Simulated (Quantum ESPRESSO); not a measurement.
## GaF: zone-centre phonons under several settings

```xyz
2
Lattice="2.8877 0.0000 0.0000 0.0000 2.8877 0.0000 0.0000 0.0000 3.9161" Properties=species:S:1:pos:R:3 pbc="T T T"
Ga    0.0000    0.0000    0.0000
F     1.4438    1.4438    1.9581
```

The cell was built by a generator and needn't be a form met in nature.

All runs used Quantum ESPRESSO 7.5; k mesh 6 × 6 × 6, shifted; given cell, atoms relaxed; no spin polarisation; occupations smeared at first, fixed for the response.

| level | potentials | cutoff (eV) | pressure (GPa) | lowest optical mode without the field (cm⁻¹) | highest optical mode without the field (cm⁻¹) | sum of the Born charges (e) |
| --- | --- | --- | --- | --- | --- | --- |
| PBE | JTH 2.0 PBE | 707 | -4.6 | 212i | 133i | 0.20 |
| PBE | PseudoDojo 0.4.1 SR PBE standard | 1143 | -4.1 | 213i | 133i | 0.20 |
| PBE | GBRV 1.5 PBE | 762 | -4.1 | 212i | 133i | 0.23 |
| PBE | SPMS 1.0 PBE | 1197 | -4.1 | 212i | 133i | 0.20 |
| PBE | SSSP 1.3 efficiency PBE | 952 | -4.1 | 211i | 132i | 0.20 |
| PBE | unnamed-code NC SR PBE | 1320 | ? | ? | ? | ? |

Q: What stands in the row left open?

A: Pressure -4.1 GPa; lowest optical mode without the field 212i cm⁻¹; highest optical mode without the field 133i cm⁻¹; sum of the Born charges 0.20 e.

Values marked i are imaginary: the cell is unstable against those modes at that level, or the meshes are too thin.

Caveats: some modes are imaginary; the cell is more than 3 GPa from zero pressure, which shifts response properties.

For the row left open. Caveat: the mesh is thin for the dielectric tensor, Born charges and intensities, which usually come out too large; some modes are imaginary; the cell is more than 3 GPa from zero pressure, which shifts response properties; the Born charges break their sum rule by 0.20 e, a sign of too thin a mesh.

The runs don't all hold the same shells in valence.

Time and hardware: 6 timed runs behind this (PBE phonon) took 2.7 to 5.4 min of wall time each (median 4.1 min), on one thread of Arm Neoverse V2. The hosts were shared, so the times are rough.
